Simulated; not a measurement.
This guess for IrRu5 is about to be relaxed.

```cif
data_structure
_symmetry_space_group_name_H-M 'P4/mmm'
_symmetry_Int_Tables_number 123
_cell_length_a 2.6735
_cell_length_b 2.6735
_cell_length_c 11.3425
_cell_angle_alpha 90.000
_cell_angle_beta 90.000
_cell_angle_gamma 90.000
_cell_volume 81.07
loop_
_atom_site_label
_atom_site_type_symbol
_atom_site_symmetry_multiplicity
_atom_site_Wyckoff_symbol
_atom_site_fract_x
_atom_site_fract_y
_atom_site_fract_z
_atom_site_occupancy
Ru1 Ru 2 g 0.00000 0.00000 0.83333 1
Ru2 Ru 1 c 0.50000 0.50000 0.00000 1
Ru3 Ru 2 h 0.50000 0.50000 0.33333 1
Ir1 Ir 1 b 0.00000 0.00000 0.50000 1
```

Method: DFT PBE, scalar-relativistic, plane waves, PAW. Cutoff 420 eV, Gaussian smearing, Γ-centred meshes. Cell and atoms relax first on a coarse mesh and then on a finer one. In between, the cell is made exact in the group found at 0.06 Å. In metals the finer mesh still leaves noise of several meV/atom or more. The steps can't lower the symmetry of their start. No spin polarisation in the relaxation; trial moments died out in a coarse test.

A guess keeps its type if space group and coordination stay and the shape of the cell changes little (axis ratios within about 15 %, angles within 6°); the volume may change.

Task: Will the relaxed cell still be of the starting type?

Result: It keeps its type. The symmetry stays P4/mmm (No. 123). The volume per atom grows by 3.1 %, from 13.5 to 13.9 Å³. The shortest distance goes from 2.67 Å (Ir–Ru, Ir–Ir and Ru–Ru) to 2.69 Å (Ru–Ru). The ratio c/a of the conventional cell changes by a factor of 1.00. Counting neighbours within 15 % of an atom's shortest distance, the start has Ir 12, Ru 12 and the end Ir 12, Ru 12.

The last run used a 14×14×4 mesh (in the run's order of axes) for its 6-atom cell and Gaussian smearing of 0.10 eV. These runs have no spin–orbit coupling, which can matter for Ir. A structure relaxed within its symmetry needn't be a true minimum. Another cell of IrRu5 relaxed alike, in P-6m2, lies 82 meV/atom lower, so this cell isn't the stable form at this level.

Wall-clock times with 6 atoms in the input, where recorded: PBE single point (2 runs), 8.8 to 49 s each; PBE cell relaxation (3 runs), 56 s to 10 min each. They ran on one thread of Intel Xeon at 2.5 GHz (Skylake/Cascade Lake). Launch command: `dft run input.yaml --threads 1 --pin off --max-ram 2560MiB --backend cpu --events-out ev --progress --plain --runs-dir out`. The times give a sense of scale, and aren't a controlled comparison. The hosts were shared with other jobs. The program was a development build.
